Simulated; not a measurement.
# TlBr: the band gap up the ladder of functionals

The task here is to estimate one member of a computed series from the others.

Code: an electronic-structure code. PAW datasets, plane waves. The calculation is spin-unpolarised, and the structure need not be a phase that has been made.

**Starting point**

The cell was relaxed beforehand with r2SCAN.

It is cubic, Fm-3m (No. 225); conventional cell a = 6.681 Å, 37.28 Å³ an atom. Around Tl lie 6 Br at 3.34 Å; around Br lie 6 Tl at 3.34 Å.

Structure file:

```cif
data_structure
_symmetry_space_group_name_H-M 'Fm-3m'
_symmetry_Int_Tables_number 225
_cell_length_a 6.6814
_cell_length_b 6.6814
_cell_length_c 6.6814
_cell_angle_alpha 90.000
_cell_angle_beta 90.000
_cell_angle_gamma 90.000
_cell_volume 298.27
loop_
_atom_site_label
_atom_site_type_symbol
_atom_site_symmetry_multiplicity
_atom_site_Wyckoff_symbol
_atom_site_fract_x
_atom_site_fract_y
_atom_site_fract_z
_atom_site_occupancy
Tl1 Tl 4 a 0.00000 0.00000 0.00000 1
Br1 Br 4 b 0.50000 0.00000 0.00000 1
```

The first run:

input.yaml reads:

```yaml
crystal:
  lattice:
    - [0.0, 3.3407209508, 3.3407209508]
    - [3.3407209508, 0.0, 3.3407209508]
    - [3.3407209508, 3.3407209508, 0.0]
  atoms:
    - { symbol: Tl, position: [0.0, 0.0, 0.0] }
    - { symbol: Br, position: [0.5, 0.5, 0.5] }
kpoints:
  mp_grid: { grid: [6, 6, 6] }
  band_path:
    path:
      - [[0.0, 0.0, 0.0], [0.5, -5.862607664646e-35, 0.5], [0.625, 0.25, 0.625]]
      - [[0.375, 0.375, 0.75], [0.0, 0.0, 0.0], [0.5, 0.5, 0.5], [0.5, 0.25, 0.75], [0.5, -5.862607664646e-35, 0.5]]
    npoints: 10
hamiltonian:
  xc: pbe
scf:
  occupations: { method: fermi_dirac, width: 0.02 }
  n_extra_bands: 4
output:
  forces: true
  stress: true
  eigenvalues: true
  write_density: true
  write_potential: true
  elf: true
  volumetric_format: npy
```

Command:

```sh
$ dft run input.yaml --threads 2 --pin off --max-ram 2211MiB --backend cpu --events-out ev --progress --plain --runs-dir out
```

Steps of the session up to this table: PBE bands along the symmetry lines; Single point with r2SCAN; HSE06 at the same geometry; Single point with PBE+SOC; PBE0; LDA; G0W0 on PBE; Quasiparticle levels, G0W0@PBE; DDH-PBE0; HSE06+SOC; r2SCANh at the same geometry; Single point with Hartree-Fock.

One table of the session follows, with a row left open; its other results are not shown here.

```
                     level  gap (eV)
                       PBE      2.17
                    r2SCAN      2.50
                     HSE06      2.86
                   PBE+SOC         ?
                      PBE0      3.52
                       LDA      1.95
G0W0@PBE (222 empty bands)      3.33
G0W0@PBE (552 empty bands)      3.49
                  DDH-PBE0      3.28
                 HSE06+SOC      2.62
                   r2SCANh      2.99
              Hartree-Fock      7.81
```

**Question.** Estimate the row for PBE+SOC.

**Answer.** gap (eV): 1.92. In the column «gap (eV)» it is the lowest.

Meshes: PBE 6×6×6, r2SCAN 6×6×6, HSE06 4×4×4, PBE+SOC 6×6×6, PBE0 4×4×4, LDA 6×6×6, DDH-PBE0 4×4×4, HSE06+SOC 4×4×4, r2SCANh 4×4×4, Hartree-Fock 4×4×4

Against G0W0@PBE, PBE is short by 1.32 eV, at 62 % of it, and r2SCAN 72 %. PBE0 lies 0.65 eV above HSE06, which differs from it by screening the long-range exchange. Hartree-Fock lies above G0W0@PBE by 4.3 eV. G0W0 values are finite-basis, finite-mesh values.

Limits of these values: Warnings in the runs' records: stress scf threshold loose, stress exchange threshold loose.

Time and hardware: 12 timed runs behind this (inputs of 2 atoms) took 0.97 s to 3.8 min of wall time each (median 25 s), on 2 threads of Arm Neoverse V1. Among them: LDA single point, 0.97 s; PBE band structure, 1.5 s; r2SCAN single point, 2.3 s; PBE0 single point, 24 s; HSE06 single point, 25 s; r2SCANh single point, 33 s. The times give a sense of scale, and aren't a controlled comparison. The hosts were shared, and the program was a development build.
